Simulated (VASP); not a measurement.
# RbCl in VASP 6.6.1, single-point calculation

INCAR

```
GGA = PS
NSW = 0
PREC = Accurate
LCHARG = .FALSE.
EDIFF = 1E-7
LWAVE = .FALSE.
LREAL = .FALSE.
ISIF = 2
ENCUT = 520
IBRION = -1
SIGMA = 0.02
LASPH = .TRUE.
NBANDS = 15
NELM = 120
ISMEAR = -1
```

KPOINTS

```
KPOINTS created by Atomic Simulation Environment
0
Gamma
6 6 6
0 0 0
```

POSCAR

```
Rb Cl
 1.0000000000000000
     0.0000000000000000    3.3058128186000002    3.3058128186000002
     3.3719290749000002    0.0000000000000000    3.3058128186000002
     3.3719290749000002    3.3058128186000002    0.0000000000000000
 Rb  Cl
   1   1
Cartesian
  0.0000000000000000  0.0000000000000000  0.0000000000000000
  3.3719290749000002  3.3058128185999998  3.3058128185999998
```

The recommended PBE PAW datasets give the neutral cell 16 valence electrons.

Command

```
mpirun -np 1 vasp_std
```

Q: Predict the outcome of this run.

A: It converged. Results: gap between bands v and c on the k mesh 4.74 eV; least direct gap on the k mesh 4.74 eV; pressure -0.7 GPa. Band v is the last that the valence electrons fill when counted band by band, and c is the next.

OSZICAR

```
N       E                     dE             d eps       ncg     rms          rms(c)
DAV:   1     0.851961464964E+02    0.85196E+02   -0.68191E+03   900   0.921E+02
DAV:   2    -0.134353567861E+01   -0.86540E+02   -0.78697E+02  1324   0.170E+02
DAV:   3    -0.705268738971E+01   -0.57092E+01   -0.56645E+01  1187   0.449E+01
DAV:   4    -0.720373819781E+01   -0.15105E+00   -0.15101E+00  1363   0.719E+00
DAV:   5    -0.720459008134E+01   -0.85188E-03   -0.85187E-03  1236   0.537E-01    0.285E+00
DAV:   6    -0.689142953985E+01    0.31316E+00   -0.43046E-01  1117   0.323E+00    0.211E+00
DAV:   7    -0.687091364113E+01    0.20516E-01   -0.95359E-02  1215   0.167E+00    0.127E+00
DAV:   8    -0.688342761735E+01   -0.12514E-01   -0.16319E-02  1135   0.780E-01    0.172E-01
DAV:   9    -0.688457650563E+01   -0.11489E-02   -0.15403E-03  1159   0.202E-01    0.873E-02
DAV:  10    -0.688516503681E+01   -0.58853E-03   -0.53653E-04   970   0.136E-01    0.154E-02
DAV:  11    -0.688519144541E+01   -0.26409E-04   -0.37301E-05  1145   0.373E-02    0.164E-02
DAV:  12    -0.688519791355E+01   -0.64681E-05   -0.25291E-05   977   0.247E-02    0.514E-03
DAV:  13    -0.688519770737E+01    0.20618E-06   -0.61463E-07  1229   0.486E-03    0.220E-03
DAV:  14    -0.688519768988E+01    0.17487E-07   -0.22233E-07   990   0.281E-03
   1 F= -.68851977E+01 E0= -.68851977E+01  d E =-.202670E-11
```

On sound settings PBE gives a gap of 4.88 eV on its mesh and a pressure of 0.3 GPa for the intended cell.

Time and hardware: the VASP run behind this (2 atoms in its input) took 24 s (wall time) on one MPI rank of Intel Xeon Platinum 8488C. The host was shared with other jobs.
